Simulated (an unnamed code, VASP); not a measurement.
## BeTe: VASP beside the unnamed code

```
Be Te
1.0
     0.00000    2.77743    2.77743
     2.77743    0.00000    2.77743
     2.77743    2.77743    0.00000
Be Te
1 1
Direct
  0.00000 0.00000 0.00000
  0.25000 0.25000 0.25000
```

The cell comes from a database or a generator and needn't be the stable form of this composition.

Alike in both runs: functional LDA; k mesh 8 × 8 × 8; occupations gaussian, width 0.02 eV; no spin polarisation.

The unnamed code relaxed the structure, and its values are those at the end. VASP's run is a single point on that final structure, the one shown.

```csv
,VASP,unnamed code
version,VASP 6.6.1,unnamed code
potentials or method,"VASP PAW LDA potentials, release 64 (Be, Te)","scalar-relativistic, plane waves, PAW"
plane-wave cutoff (eV),520,420
valence electrons in the cell,8,18
```

VASP gave:

| Property | Result |
| --- | --- |
| gap on the k mesh at the Fermi level (eV) | 1.77 |
| least direct gap on the mesh (eV) | 3.55 |
| pressure (GPa) | 0.3 |

Task: What did the unnamed code give for the same quantities?

Result: gap on the k mesh at the Fermi level (eV): 1.79; least direct gap on the mesh (eV): 3.59; pressure (GPa): 0.0.

The two sets of potentials don't hold the same shells in valence.

Caveats: spin-orbit coupling is left out, which moves the levels of the heavy elements. A k mesh can miss the band edges. Expect the measured gap to be larger: semilocal functionals such as LDA lack the derivative discontinuity.

Run times:

|  | VASP | unnamed code |
| --- | --- | --- |
| wall time | not given | 4.7 s |
| run on | 1 core | 4 threads |
| processor | Intel Xeon Platinum 8488C (Sapphire Rapids) | Intel Xeon at 2.7 GHz |
| launch command | `mpirun -np 1 vasp_std > vasp.out` | `dft run input.yaml --threads 4 --pin off --max-ram 8192MiB --backend cpu --events-out ev --progress --plain --runs-dir out` |

Each run was timed once on a host shared with other jobs, which can slow it. The unnamed code's time covers its whole relaxation, of 5 steps. The unnamed code was a development build. These times show the scale of the cost.
